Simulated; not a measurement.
Two states of Mn$_{2}$Ge$_{2}$PtO$_{6}$

```
Mn Ge O Pt
1.0
     5.30222    0.01919   -0.01634
    -2.63449    4.50695    0.04552
    -2.66113    1.53698    5.07168
Mn Ge O Pt
2 2 6 1
Direct
  0.38531 0.63777 0.08719
  0.63350 0.30993 0.92775
  0.14097 0.85251 0.44901
  0.84054 0.15136 0.51900
  0.51932 0.77346 0.73696
  0.19144 0.06388 0.72108
  0.92549 0.37731 0.75649
  0.47559 0.22376 0.29514
  0.78973 0.97505 0.26847
  0.04322 0.55103 0.26502
  0.93318 0.96638 0.95783
```

Method: PBE, with U_eff = 6.44 eV on Mn d, U_eff = 5.69 eV on O p (all-electron-ortho-atomic projectors); PAW, plane waves to 420 eV, 4×4×4 (shifted by 0.5, 0.5, 0.5 steps) mesh, fermi-dirac occupations (width 0.1 eV), atoms fixed. The cell carries a charge of +2 e on a uniform background.

State A: Mn1 up, Mn2 down (collinear spin). State B: Mn1 down, Mn2 down (collinear spin).

Which state is lower, and how do they differ?

State A is lower by 3.0 meV an atom at zero smearing. So small a gap isn't resolved on this mesh where a state is a metal.

```csv
state,free energy (meV/atom),largest moment in a small sphere (μB),net moment (μB/cell),gap on mesh (eV),pressure (GPa),largest force (eV/Å)
A,0.0,4.24,0.34,metal,n/a,6.29
B,3.1,4.24,9.52,metal,n/a,6.21
```

Origin: a cell with a point defect, so it need not be a known compound. Caveats: another magnetic order, which this cell may not hold, can open a gap; the k mesh is coarse if the cell is a metal; atoms or cell far from equilibrium; charged cell with a uniform background.

Timing: of two timed runs behind this (inputs of 11 atoms), the shorter needed 59 s of wall time and the longer 88 s, on 2 threads of Arm Neoverse V1. Launch command: `dft run input.yaml --threads 2 --pin off --max-ram 5120MiB --backend cpu --events-out ev --progress --plain --runs-dir out`. The hosts were shared, and the program was a development build.
